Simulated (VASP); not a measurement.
# Os (Fm-3m) in VASP: single point with PBE

Aim: the single point of Os with PBE.

Program: VASP 6.6.1. These are calculated values, not measurements. Logs are shortened: lines on timing, memory, paths and dates and some standing lists are left out, and cuts for length are marked.

### Step 1. The undisturbed crystal

The structure is cubic, space group Fm-3m (No. 225). The conventional cell has a = 3.856 Å, b = 3.856 Å, c = 3.856 Å, α = 90.00°, β = 90.00°, γ = 90.00°. Os (site symmetry m-3m) has 12 Os at 2.73 Å as nearest neighbours.

This isn't the form of Os at room conditions, which is hcp.

### Step 2. Single point, PBE (volume scaled by 1.03)

Contents of INCAR:

```
SYSTEM = Os
PREC     = Accurate       ! precision mode
ENCUT    = 520            ! plane-wave cutoff, eV
EDIFF    = 1E-7           ! SCF threshold, eV
ISMEAR   = -1             ! smearing method
SIGMA    = 0.05           ! smearing width, eV
LREAL    = .False.        ! projectors in reciprocal space
LASPH    = .True.         ! aspherical terms in the spheres
NELM     = 100            ! most SCF steps
ALGO     = Normal         ! electronic algorithm
ISIF     = 2              ! what is computed and relaxed
LWAVE    = .False.        ! write WAVECAR
LCHARG   = .True.         ! write CHGCAR
GGA      = PE             ! functional
LELF     = .True.         ! ELF
LVHAR    = .True.       
NBANDS   = 10             ! bands
```

Contents of KPOINTS:

```
Automatic mesh
0
Gamma
  17 17 17
  0 0 0
```

Contents of POSCAR:

```
Os
1.0
    0.0000000000      1.9473416852      1.9473416852
    1.9473416852      0.0000000000      1.9473416852
    1.9473416852      1.9473416852      0.0000000000
Os
1
Direct
    0.0000000000      0.0000000000      0.0000000000
```

Potentials or basis: VASP PAW PBE potentials, release 64 (Os).

Started as:

```sh
$ cat potpaw_PBE.64/Os/POTCAR > POTCAR
$ mpirun -np 1 vasp_std > vasp.out
```

OUTCAR:

```text
SYSTEM = Os
   PREC = Accurate
   ENCUT = 520
   EDIFF = 1E-7
   ISMEAR = -1
   LREAL = .False.
   LASPH = .True.
   NELM = 100
   ISIF = 2
   GGA = PE

 ion  position               nearest neighbor table
   1  0.000  0.000  0.000-

  LATTYP: Found a face centered cubic cell.
 ALAT       =     3.8946833704

  Lattice vectors:

 A1 = (   0.0000000000,   1.9473416852,   1.9473416852)
 A2 = (   1.9473416852,   0.0000000000,   1.9473416852)
 A3 = (   1.9473416852,   1.9473416852,   0.0000000000)

Analysis of symmetry for initial positions (statically):
=====================================================================
 Subroutine PRICEL returns:
 Original cell was already a primitive cell.

 Routine SETGRP: Setting up the symmetry group for a
 face centered cubic supercell.

 Subroutine GETGRP returns: Found 48 space group operations
 (whereof 48 operations were pure point group operations)
 out of a pool of 48 trial point group operations.

The static configuration has the point symmetry O_h .

Analysis of symmetry for dynamics (positions and initial velocities):
=====================================================================
 Subroutine PRICEL returns:
 Original cell was already a primitive cell.

 Routine SETGRP: Setting up the symmetry group for a
 face centered cubic supercell.

 Subroutine GETGRP returns: Found 48 space group operations
 (whereof 48 operations were pure point group operations)
 out of a pool of 48 trial point group operations.

The dynamic configuration has the point symmetry O_h .

 Subroutine INISYM returns: Found 48 space group operations
 (whereof 48 operations are pure point group operations),
 and found     1 'primitive' translations

----------------------------------------------------------------------------------------

                                     Primitive cell

  volume of cell :      14.7692

  direct lattice vectors                    reciprocal lattice vectors
     0.000000000  1.947341685  1.947341685    -0.256760282  0.256760282  0.256760282
     1.947341685  0.000000000  1.947341685     0.256760282 -0.256760282  0.256760282
     1.947341685  1.947341685  0.000000000     0.256760282  0.256760282 -0.256760282

  length of vectors
     2.753957022  2.753957022  2.753957022     0.444721854  0.444721854  0.444721854

  position of ions in fractional coordinates (direct lattice)
     0.000000000  0.000000000  0.000000000

  ion indices of the primitive-cell ions
   primitive index   ion index
                 1           1

----------------------------------------------------------------------------------------

 KPOINTS: Automatic mesh

Automatic generation of k-mesh.
 Grid dimensions read from file:
 generate k-points for:   17   17   17

 Generating k-lattice:

  Cartesian coordinates                     Fractional coordinates (reciprocal lattice)
    -0.015103546  0.015103546  0.015103546     0.058823529  0.000000000  0.000000000
     0.015103546 -0.015103546  0.015103546     0.000000000  0.058823529  0.000000000
     0.015103546  0.015103546 -0.015103546     0.000000000  0.000000000  0.058823529

  Length of vectors
     0.026160109  0.026160109  0.026160109

  Shift w.r.t. Gamma in fractional coordinates (k-lattice)
     0.000000000  0.000000000  0.000000000

 Subroutine IBZKPT returns following result:
 ===========================================

 Found    165 irreducible k-points:

 Following reciprocal coordinates:
            Coordinates               Weight
  0.000000  0.000000  0.000000      1.000000
  0.058824  0.000000  0.000000      8.000000
  0.117647  0.000000  0.000000      8.000000
  0.176471  0.000000  0.000000      8.000000
  0.235294  0.000000  0.000000      8.000000
  0.294118  0.000000  0.000000      8.000000
[... 16 lines left out ...]
 -0.176471  0.058824  0.000000     24.000000
 -0.117647  0.058824  0.000000     24.000000
 [... further k-points ...]
   k-points           NKPTS =    165   k-points in BZ     NKDIM =    165   number of bands    NBANDS=     10
   number of dos      NEDOS =    301   number of ions     NIONS =      1
   total plane-waves  NPLWV =   8000
   dimension x,y,z NGX =    20 NGY =   20 NGZ =   20
   dimension x,y,z NGXF=    40 NGYF=   40 NGZF=   40
   ions per type =               1
   NGX,Y,Z   is equivalent  to a cutoff of  12.07, 12.07, 12.07 a.u.
   NGXF,Y,Z  is equivalent  to a cutoff of  24.15, 24.15, 24.15 a.u.
 SYSTEM =  Os
   PREC   = accura    normal or accurate (medium, high low for compatibility)
   ISTART =      0    job   : 0-new  1-cont  2-samecut
   ICHARG =      2    charge: 1-file 2-atom 10-const
   ISPIN  =      1    spin polarized calculation?
   LNONCOLLINEAR =      F non collinear calculations
   LSORBIT =      F    spin-orbit coupling
   LASPH  =      T    aspherical Exc in radial PAW
   ENCUT  =  520.0 eV  38.22 Ry    6.18 a.u.   5.12  5.12  5.12*2*pi/ulx,y,z
   NELM   =    100;   NELMIN=  2; NELMDL= -5     # of ELM steps
   EDIFF  = 0.1E-06   stopping-criterion for ELM
   LREAL  =      F    real-space projection
   EDIFFG = 0.1E-05   stopping-criterion for IOM
   NSW    =      0    number of steps for IOM
   IBRION =     -1    ionic relax: 0-MD 1-quasi-New 2-CG
   NFREE  =      0    steps in history (QN), initial steepest desc. (CG)
   ISIF   =      2    stress and relaxation
   ISYM   =      2    0-nonsym 1-usesym 2-fastsym
   POTIM  = 0.5000    time-step for ionic-motion
   TEBEG  =    0.0;   TEEND  =   0.0 temperature during run
   PSTRESS=    0.0 pullay stress
   NELECT =       8.0000    total number of electrons
   NUPDOWN=      -1.0000    fix difference up-down
   EMIN   =  10.00;   EMAX   =-10.00  energy-range for DOS
   EFERMI =   0.00;   METHOD = LEGACY
   ISMEAR =    -1;   SIGMA  =   0.05  broadening in eV -4-tet -1-fermi 0-gaus
   EFERMI_NEDOS =   21; number of points for ismear=-14 and -15
   IALGO  =     38    algorithm
   IMIX   =      4    mixing-type and parameters
     AMIX     =   0.40;   BMIX     =  1.00
     AMIX_MAG =   1.60;   BMIX_MAG =  1.00
  volume/ion in A,a.u.               =      14.77        99.67
  Fermi-wavevector in a.u.,A,eV,Ry     =   1.334502  2.521844 24.230567  1.780896
  Thomas-Fermi vector in A             =   2.463279
   LORBIT       =      0    0 simple, 1 ext, 2 COOP (PROOUT), +10 PAW based schemes
   GGA     = PE    functional components
   LHFCALC =     F    Hartree Fock is set to
   AEXX    =    0.0000 exact exchange contribution
   IVDW    =     0    specifies the selected vdW correction
   LEPSILON=     F    determine dielectric tensor
   LRPA    =     F    only Hartree local field effects (RPA)
 non-spin polarized calculation
  energy-cutoff  :      520.00
  volume of cell :       14.77
 maximum number of plane-waves:       411
   NGX = 11   NGY = 11   NGZ = 11

 number of electron       8.0000001 magnetization

 Free energy of the ion-electron system (eV)
  ---------------------------------------------------
  ext. energy  EPLUGINS =         0.00000000
  ---------------------------------------------------
  free energy    TOTEN  =       -11.09422601 eV

  energy without entropy =      -11.08438568  energy(sigma->0) =      -11.08930584

 E-fermi :   8.5505     XC(G=0): -13.7444

 val. band max:        8.5448927157   @ k =   0.4118   0.2941   0.0588
 cond. band min:       8.5550185866   @ k =   0.4706   0.2941   0.0000
 fundamental gap:      0.0101258708
 Fermi energy:         8.5504669958

 k-point     1 :       0.0000    0.0000    0.0000
  band No.  band energies     occupation
      1      -1.7917      2.00000
      2       5.7759      2.00000
      3       5.7759      2.00000
      4       5.7759      2.00000
      5       8.5798      0.71441
      6       8.5798      0.71441
      7      22.8276      0.00000
      8      28.3299      0.00000
      9      28.3299      0.00000
     10      28.3299      0.00000

 k-point     2 :       0.0588    0.0000    0.0000
  band No.  band energies     occupation
      1      -1.6387      2.00000
      2       5.6849      2.00000
      3       5.8450      2.00000
      4       5.8450      2.00000
      5       8.5314      1.18820
      6       8.5314      1.18820
      7      23.1086      0.00000
      8      27.5167      0.00000
      9      28.5965      0.00000
     10      28.5965      0.00000

 k-point     3 :       0.1176    0.0000    0.0000
  band No.  band energies     occupation
      1      -1.1974      2.00000
      2       5.4550      2.00000
      3       6.0219      2.00000
      4       6.0219      2.00000
      5       8.4302      1.83455
      6       8.4302      1.83455
      7      23.8686      0.00000
      8      26.0208      0.00000
      9      29.3703      0.00000
     10      29.3703      0.00000

 k-point     4 :       0.1765    0.0000    0.0000
  band No.  band energies     occupation
      1      -0.5288      2.00000
      2       5.2030      2.00000
      3       6.2029      2.00000
      4       6.2029      2.00000
      5       8.4104      1.88539
      6       8.4104      1.88539
      7      24.2413      0.00000
      8      25.1329      0.00000
      9      30.5770      0.00000
     10      30.5770      0.00000

 k-point     5 :       0.2353    0.0000    0.0000
  band No.  band energies     occupation
      1       0.2359      2.00000
      2       5.1094      2.00000
      3       6.2400      2.00000
      4       6.2400      2.00000
      5       8.6462      0.25700
      6       8.6462      0.25700
      7      22.8721      0.00000
      8      25.6937      0.00000
      9      32.0630      0.00000
     10      32.0630      0.00000

 k-point     6 :       0.2941    0.0000    0.0000
  band No.  band energies     occupation
      1       0.8775      2.00000
      2       5.4060      2.00000
      3       6.1077      2.00000
      4       6.1077      2.00000
      5       9.1617      0.00001
      6       9.1617      0.00001
      7      21.4136      0.00000
      8      25.1052      0.00000
      9      32.5216      0.00000
     10      32.5216      0.00000
[... 183 lines left out ...]
 k-point    21 :      -0.2941    0.0588    0.0000
  band No.  band energies     occupation
      1       1.1643      2.00000
      2       5.4456      2.00000
      3       5.9858      2.00000
      4       6.1328      2.00000
      5       8.9421      0.00079
      6       9.9625      0.00000
      7      21.0245      0.00000
      8      24.8353      0.00000
      9      30.1818      0.00000
     10      32.7446      0.00000

 k-point    22 :      -0.2353    0.0588    0.0000
  band No.  band energies     occupation
      1       0.6066      2.00000
      2       5.0171      2.00000
      3       6.1858      2.00000
      4       6.3167      2.00000
      5       8.3343      1.97386
      6       9.3239      0.00000
      7      22.5545      0.00000
      8      25.8061      0.00000
      9      30.8709      0.00000
     10      31.5748      0.00000

 k-point    23 :      -0.1765    0.0588    0.0000
  band No.  band energies     occupation
      1      -0.1487      2.00000
      2       5.0293      2.00000
      3       6.2678      2.00000
      4       6.3363      2.00000
      5       8.0386      1.99993
      6       8.8659      0.00364
      7      23.9755      0.00000
      8      25.5305      0.00000
      9      29.9080      0.00000
     10      31.9430      0.00000

 k-point    24 :      -0.1176    0.0588    0.0000
  band No.  band energies     occupation
      1      -0.8665      2.00000
      2       5.2602      2.00000
      3       6.1495      2.00000
      4       6.1756      2.00000
      5       8.1063      1.99972
      6       8.6568      0.21313
      7      24.4109      0.00000
      8      25.5162      0.00000
      9      29.0130      0.00000
     10      30.4118      0.00000

 [... further k-points ...]

------------------------ aborting loop because EDIFF is reached ----------------------------------------

  FORCE on cell =-STRESS in cart. coord.  units (eV):
  Direction    XX          YY          ZZ          XY          YZ          ZX
  --------------------------------------------------------------------------------------
  -------------------------------------------------------------------------------------
  Total       -1.0165331     -1.0165331     -1.0165331      0.0000000      0.0000000      0.0000000
  in kB     -110.2746345   -110.2746345   -110.2746345      0.0000000      0.0000000      0.0000000
  external PRESSURE =    -110.2746345 kB  Pullay stress =       0.0000000 kB

 VOLUME and BASIS-vectors are now :
 -----------------------------------------------------------------------------
  energy-cutoff  :      520.00
  volume of cell :       14.77
      direct lattice vectors                 reciprocal lattice vectors
     0.000000000  1.947341685  1.947341685    -0.256760282  0.256760282  0.256760282
     1.947341685  0.000000000  1.947341685     0.256760282 -0.256760282  0.256760282
     1.947341685  1.947341685  0.000000000     0.256760282  0.256760282 -0.256760282

 POSITION                                       TOTAL-FORCE (eV/Angst)
 -----------------------------------------------------------------------------------
      0.00000      0.00000      0.00000         0.000000     -0.000000      0.000000
 -----------------------------------------------------------------------------------
    total drift:                                0.000000     -0.000000     -0.000000

  FREE ENERGIE OF THE ION-ELECTRON SYSTEM (eV)
  ---------------------------------------------------
  free  energy   TOTEN  =       -11.0942260068 eV

  energy  without entropy=      -11.0843856804  energy(sigma->0) =      -11.08930584
```

Wall time 12 s (1 thread of Intel Xeon Platinum 8488C (Sapphire Rapids), shared host); peak memory 0.14 GiB.

Results:

| Quantity | Value |
| --- | --- |
| Free energy | -11.0942 eV |
| Pressure | -11.0 GPa |
| Band gap on the k mesh | none (metal or under the smearing width) |
